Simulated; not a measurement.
# HfTe₃: from a trial structure to a relaxed crystal

Level of theory: DFT PBE, scalar-relativistic, plane waves, PAW. Cutoff 420 eV, Γ-centred k mesh, Gaussian smearing, no spin polarisation in the final step.

HfTe₃ was placed on the Na3As structure type (P6_3/mmc, No. 194), with Hf in place of As, Te in place of Na, at a guessed volume.

```xyz
8
Lattice="5.5834 0.0000 0.0000 -2.7917 4.8354 0.0000 0.0000 0.0000 9.7544" Properties=species:S:1:pos:R:3 pbc="T T T"
Hf    0.0000    3.2236    2.4386
Hf    2.7917    1.6118    7.3158
Te    0.0000    0.0000    2.4386
Te    0.0000    0.0000    7.3158
Te    0.0000    3.2236    5.6898
Te    2.7917    1.6118    0.8125
Te    0.0000    3.2236    8.9419
Te    2.7917    1.6118    4.0647
```

Cell and atoms relax at zero pressure; the relaxation can't lower the symmetry of the start. After a coarse first stage the cell is made exact in the group found at 0.06 Å.

Formation energies are uncorrected and refer to the elements' standard structures at the same level.

Task: What does it relax into?

Result: It keeps P6_3/mmc (No. 194). The result has the Na3As structure. Conventional cell: a = 5.153 Å, c = 9.480 Å. Around Hf lie 3 Te at 2.97 Å, 2 Te at 3.15 Å and 6 Te at 3.37 Å; Te on Wyckoff site b (2 atoms of the primitive cell) has 3 Hf at 2.97 Å and 6 Te at 3.37 Å; Te on Wyckoff site f (4 atoms of the primitive cell) is coordinated by 1 Hf at 3.15 Å, 1 Te at 3.17 Å, 6 Te at 3.36–3.37 Å and 3 Hf at 3.37 Å.

```xyz
8
Lattice="5.1527 0.0000 0.0000 -2.5763 4.4623 0.0000 0.0000 0.0000 9.4803" Properties=species:S:1:pos:R:3 pbc="T T T"
Hf    0.0000    2.9749    2.3701
Hf    2.5763    1.4874    7.1102
Te    0.0000    0.0000    2.3701
Te    0.0000    0.0000    7.1102
Te    0.0000    2.9749    5.5242
Te    2.5763    1.4874    0.7840
Te    0.0000    2.9749    8.6963
Te    2.5763    1.4874    3.9561
```

Task: What are its volume, energy, density and gap?

Result: The volume per atom is 27.25 Å³ and the density is 8.55 g/cm³. The energy over the elements is -0.24 eV/atom and the gap on the 12×12×4 mesh is 0 eV (a metal).

The final run used a 12×12×4 mesh on its 8-atom cell and 0.10 eV smearing. For metals, differences of a few meV/atom aren't resolved. Spin–orbit coupling is left out. Symmetry constrained the relaxation, so the result can be a saddle point.

Cost: 3 runs of about 12 core-minutes in all, on Intel Xeon Processor @ 2.50GHz (Skylake/Cascade Lake) (shared hosts).